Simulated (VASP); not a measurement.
MgZn2O3: relaxation of cell and atoms with PBE

Crystal: MgZn2O3.

```
CELL_PARAMETERS angstrom
3.29675 0.00000 0.00000
-1.64838 2.85507 0.00000
0.00000 0.00000 15.74700
ATOMIC_POSITIONS crystal
Mg 0.33333 0.66667 0.99829
Mg 0.66667 0.33333 0.49829
Zn 0.33333 0.66667 0.66654
Zn 0.66667 0.33333 0.83419
Zn 0.66667 0.33333 0.16654
Zn 0.33333 0.66667 0.33419
O 0.33333 0.66667 0.12567
O 0.33333 0.66667 0.79437
O 0.66667 0.33333 0.96209
O 0.66667 0.33333 0.62567
O 0.66667 0.33333 0.29437
O 0.33333 0.66667 0.46209
```

The cell was built by a generator and needn't be a form met in nature.

```yaml
Program: VASP 6.6.1
Task: relaxation of cell and atoms
Functional: PBE
Potentials_or_basis: VASP PAW PBE potentials, release 64 (Mg, Zn, O)
Cutoff: 520 eV
k_mesh: 8 × 8 × 2
Occupations: gaussian, width 0.03 eV
Spin: no spin polarisation
Further_INCAR_settings: ALGO = Normal; EDIFF = 1e-06; IBRION = 2; EDIFFG = -0.01; NSW = 90; ISIF = 3
```

| Item | Value |
| --- | --- |
| Relaxed volume | 12.33 Å³/atom |
| Relaxed cell | a = 3.295 Å, b = 3.295 Å, c = 15.735 Å, α = 90.00°, β = 90.00°, γ = 120.00° |
| Space group after relaxing (to 0.05 Å) | P6_3mc (No. 186) |
| Energy gained by relaxing | 0.1 meV/atom |
| Ionic steps | 6 |
| Pressure after relaxing | 0.0 GPa |
| Band gap on the k mesh | 1.32 eV, direct |

Step by step:
```
step  energy change (eV)  largest force (eV/Å)  pressure (GPa)  volume (Å³)
   1              0.0000                0.0362           -0.29       148.22
   2             -0.0005                0.0177            0.14       147.74
   3             -0.0005                0.0205            0.06       147.84
   4             -0.0006                0.0114            0.04       147.89
   5             -0.0006                0.0118            0.00       147.93
   6             -0.0006                0.0017           -0.03       147.94
```

Final structure:
```
Mg Zn O
1.0
     3.29492    0.00000    0.00000
    -1.64746    2.85348    0.00000
     0.00000    0.00000   15.73536
Mg Zn O
2 4 6
Direct
  0.33333 0.66667 0.99828
  0.66667 0.33333 0.49828
  0.33333 0.66667 0.66636
  0.66667 0.33333 0.83443
  0.66667 0.33333 0.16636
  0.33333 0.66667 0.33443
  0.33333 0.66667 0.12545
  0.33333 0.66667 0.79448
  0.66667 0.33333 0.96217
  0.66667 0.33333 0.62545
  0.66667 0.33333 0.29448
  0.33333 0.66667 0.46216
```

Levels at points of the mesh, in eV from the valence-band top:
| k point | band 41 | band 42 | band 43 | band 44 | band 45 | band 46 | band 47 | band 48 |
| --- | --- | --- | --- | --- | --- | --- | --- | --- |
| (0.00, 0.00, 0.00) | -0.02 | -0.02 | 0.00 | 0.00 | 1.32 | 2.57 | 3.11 | 4.43 |
| (0.50, 0.00, 0.00) | -1.23 | -0.91 | -0.83 | -0.79 | 5.49 | 5.91 | 6.05 | 6.43 |
| (0.00, 0.00, 0.50) | -0.01 | -0.01 | -0.01 | -0.01 | 1.84 | 1.84 | 3.86 | 3.86 |
| (0.50, 0.00, 0.50) | -1.00 | -1.00 | -0.84 | -0.84 | 5.67 | 5.67 | 6.22 | 6.22 |

It took 2.4 min on 4 MPI ranks on Intel(R) Xeon(R) Platinum 8488C (Sapphire Rapids), on a shared host, peak memory 0.38 GiB a rank.

Expect the measured gap to be larger: semilocal functionals such as PBE lack the derivative discontinuity.
